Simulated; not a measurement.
## Structure search for Nb2PdSe4

All numbers below come from DFT PBE, scalar-relativistic, plane waves, PAW. All cells share a 420 eV cutoff and Γ-centred k meshes spaced at most about 0.3 Å⁻¹ (about 0.25 or finer for metals, 2π included). No spin polarisation.

The zero of energy is the elements' standard structures at the same level; no fitted shifts are applied.

Temperature and zero-point effects are left out. Only the structures computed here compete, so a lower one can exist. No dispersion correction is applied, so the spacing and binding between layers, chains or molecules are poorly described (P-3m1 at 21.3 Å³/atom, P-3m1 at 20.9 Å³/atom), and this can change margins and order among such cells. The reference form of Se is held partly by dispersion forces, which this level lacks.

Invented guesses were relaxed alike, and ends that match in structure were merged. ΔE counts from the first row. Coordination counts Se atoms around Nb and Pd (those within 1.25 times the shortest such distance or 1.15 times the sum of covalent radii). The ends were matched against large subsets of the Crystallography Open Database and the Materials Project, so a missing match doesn't prove that a structure is unreported.

```csv
#,reached from,type and space group,atoms,Å³/atom,coordination,ΔE (meV/atom),gap on mesh (eV),in databases
1,a cell proposed by chemical analogy,Pmma (No. 51),14,20.2,"Nb 6, Pd 6",0,0.00,no match
2,a cell proposed by chemical analogy,C2/m (No. 12),7,20.2,"Nb 6, Pd 6",23,0.00,no match
3,a cell proposed by chemical analogy,P-3m1 (No. 164),7,21.3,"Nb 6, Pd 6",47,0.00,no match
4,KCr2S4 type (P2/m),P2/m (No. 10),7,20.6,"Nb 6, Pd 6",82,0.00,no match
5,a cell proposed by chemical analogy,P-3m1 (No. 164),7,20.9,"Nb 6, Pd 6",120,0.00,no match
```

The lowest: Space group Pmma (No. 51), orthorhombic, a = 13.133 Å, b = 3.524 Å, c = 6.124 Å. Nb on its first site is surrounded by 6 Se at 2.63–2.64 Å and 2 Pd at 3.29 Å; around Nb on its second site lie 6 Se at 2.61–2.64 Å; Pd is surrounded by 6 Se at 2.64–2.65 Å and 2 Nb at 3.29 Å; around Se on its first site lie 3 Nb at 2.61–2.63 Å and 1 Pd at 2.64 Å; Se on its second site is surrounded by 3 Nb at 2.64 Å and 2 Pd at 2.65 Å. Its energy over the elements is −0.74 eV/atom. Whether it is stable depends on the other phases of the system, which aren't compared here. An observed structure of this formula, if there is one, may be missing.

Space group Pmma (No. 51). a = 13.133 Å, b = 3.524 Å, c = 6.124 Å, α = 90.00°, β = 90.00°, γ = 90.00°
| atom | site | symmetry | x | y | z |
| --- | --- | --- | --- | --- | --- |
| Nb | 2e | mm2 | 0.2500 | 0.0000 | 0.0231 |
| Nb | 2f | mm2 | 0.2500 | 0.5000 | 0.4903 |
| Pd | 2a | .2/m. | 0.5000 | 0.0000 | 0.0000 |
| Se | 4i | .m. | 0.1192 | 0.0000 | 0.3479 |
| Se | 4j | .m. | 0.3708 | 0.5000 | 0.8344 |

The second: Space group C2/m (No. 12), monoclinic, a = 13.750 Å, b = 3.528 Å, c = 6.490 Å, β = 115.8°. Nb has 5 Se at 2.57–2.68 Å, 1 Se at 2.85 Å, 2 Nb at 3.03 Å and 1 Pd at 3.16 Å; around Pd lie 6 Se at 2.68–2.70 Å, 2 Nb at 3.16 Å and 2 Pd at 3.53 Å; Se on its first site has 3 Nb at 2.57–2.59 Å and 1 Pd at 2.70 Å; around Se on its second site lie 2 Pd at 2.68 Å, 2 Nb at 2.68 Å and 1 Nb at 2.85 Å. Counting Se atoms around Nb and Pd, the first and the second both have Nb 6, Pd 6. Cells relaxed within their symmetry can be saddle points. Some structure types and database cells were kept out of the candidates from the start, so a known form may be missing.
